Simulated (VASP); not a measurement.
## From VASP inputs to the unnamed code: BeTe (strained zincblende)

INCAR

```
ISIF = 2
NSW = 0
SIGMA = 0.02
NELM = 120
LREAL = .FALSE.
EDIFF = 1E-7
ENCUT = 520
PREC = Accurate
LWAVE = .FALSE.
IBRION = -1
LCHARG = .TRUE.
GGA = PE
LELF = .TRUE.
ISMEAR = -1
LASPH = .TRUE.
NBANDS = 11
```

KPOINTS

```
KPOINTS created by Atomic Simulation Environment
0
Gamma
8 8 8
0 0 0
```

KPOINTS_OPT

```
special points
6
Reciprocal
0.0000000000 0.0000000000 0.0000000000 1
-0.5000000000 -0.5000000000 0.0000000000 1
-0.3750000000 -0.3750000000 0.2500000000 1
-0.3750000000 0.0000000000 0.3750000000 1
0.0000000000 0.0000000000 0.5000000000 1
-0.5000000000 -0.2500000000 0.2500000000 1
```

POSCAR

```
Be Te
 1.0000000000000000
     0.0761842629000000    2.9048078852999999    2.9048078852999999
     2.9048078852999999    0.0761842629000000    2.9048078852999999
     2.9048078852999999    2.9048078852999999    0.0761842629000000
 Be  Te
   1   1
Cartesian
  0.0059083265666127  0.0059083265666127  0.0059083265666127
  1.4655416818083875  1.4655416818083875  1.4655416818083873
```

VASP ran with the recommended PBE PAW datasets (8 valence electrons in the cell).

Problem. Translate these files to an unnamed-code input.

Solution. 

```yaml
crystal:
  lattice:
    - [0.0761842629, 2.9048078853, 2.9048078853]
    - [2.9048078853, 0.0761842629, 2.9048078853]
    - [2.9048078853, 2.9048078853, 0.0761842629]
  atoms:
    - { symbol: Be, position: [0.0010038273, 0.0010038273, 0.0010038273] }
    - { symbol: Te, position: [0.2489961727, 0.2489961727, 0.2489961727] }
kpoints:
  mp_grid: { grid: [8, 8, 8] }
  band_path:
    path:
      - [0.0, 0.0, 0.0]
      - [-0.5, -0.5, 0.0]
      - [-0.375, -0.375, 0.25]
      - [-0.375, 0.0, 0.375]
      - [0.0, 0.0, 0.5]
      - [-0.5, -0.25, 0.25]
    npoints: 1
hamiltonian:
  xc: pbe
scf:
  occupations: { method: fermi_dirac, width: 0.02 }
  n_extra_bands: 4
output:
  forces: true
  stress: true
  eigenvalues: true
```

Other inputs would serve too.

```json
{"": "gap between bands v and c", "VASP": "1.97 eV", "unnamed code": "1.99 eV"}
{"": "least direct gap", "VASP": "3.00 eV", "unnamed code": "3.01 eV"}
{"": "pressure", "VASP": "-1.7 GPa", "unnamed code": "-1.8 GPa"}
```

Each program uses its own PAW datasets. VASP's cell holds 8 valence electrons and the unnamed code's 18. The unnamed code's stress includes a Pulay correction; VASP's doesn't.

Run time: the PBE single point behind this (2 atoms in its input) took 31 s of wall time on one MPI rank of Intel Xeon Platinum 8488C. Command: `mpirun -np 1 vasp_std`. The host was shared with other jobs.
